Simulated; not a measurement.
Level of theory: DFT PBE, scalar-relativistic, plane waves, PAW. Settings: cutoff 420 eV, Γ-centred meshes spaced at most about 0.3 Å⁻¹, and about 0.25 Å⁻¹ or finer for metals (2π included), Gaussian smearing. No spin polarisation.

Each guess is relaxed in cell and atoms at zero pressure, on a coarse mesh first where it starts far from rest and then on a converged one. The steps can't lower the symmetry of the start, but it can rise. Energies are static (0 K, no zero-point motion).

Two unrelaxed guesses for In₃GeO₂:

A.

Space group Cmmm (No. 65). a = 5.595 Å, b = 9.396 Å, c = 4.341 Å, α = 90.00°, β = 90.00°, γ = 90.00°
| atom | site | symmetry | x | y | z |
| --- | --- | --- | --- | --- | --- |
| In | 4i | m2m | 0.5000 | 0.8389 | 0.0000 |
| In | 2c | mmm | 0.5000 | 0.0000 | 0.5000 |
| Ge | 2a | mmm | 0.0000 | 0.0000 | 0.0000 |
| O | 4f | ..2/m | 0.2500 | 0.7500 | 0.5000 |

B.

Space group P6mm (No. 183). a = 4.151 Å, b = 4.151 Å, c = 7.916 Å, α = 90.00°, β = 90.00°, γ = 120.00°
```
atom  site  symmetry       x       y       z
  In    2b       3m. 0.3333  0.6667  0.6596
  In    1a       6mm  0.0000  0.0000  0.9134
  Ge    1a       6mm  0.0000  0.0000  0.2542
   O    2b       3m. 0.3333  0.6667  0.9303
```

Question: Which guess leads to the lower structure, and by how much?

Answer: A ends lower, by 0.49 eV/atom. A: Cmmm at 19.0 Å³/atom → Cmmm at 20.8 Å³/atom; B: P6mm at 19.7 Å³/atom → P6mm at 19.4 Å³/atom. The shortest distance is 2.25 Å (In–O) in the end of A and 2.06 Å (In–O) in the end of B. End of A. Conventional cell: a = 5.693 Å, b = 14.132 Å, c = 3.097 Å. In on a site of symmetry m2m is surrounded by 4 O at 2.25 Å and 1 Ge at 2.73 Å; Ge is surrounded by 2 In at 2.73 Å, 2 Ge at 3.10 Å and 4 In at 3.24 Å; around O lie 4 In at 2.25 Å; 1 more site not described. End of B. Conventional cell: a = 5.025 Å, c = 5.328 Å. In on a site of symmetry 3m has 1 O at 2.06 Å, 3 In at 2.90 Å and 3 Ge at 2.95 Å; Ge has 2 In at 2.60–2.72 Å and 6 In at 2.95 Å; O has 1 In at 2.06 Å, 3 O at 2.90 Å and 3 In at 2.90 Å; 1 more site not described.

Ends held by symmetry can be saddle points. In Cmmm, P6mm an odd number of electrons in the primitive cell allows no gap without spin; a larger cell or a magnetic state could open one.
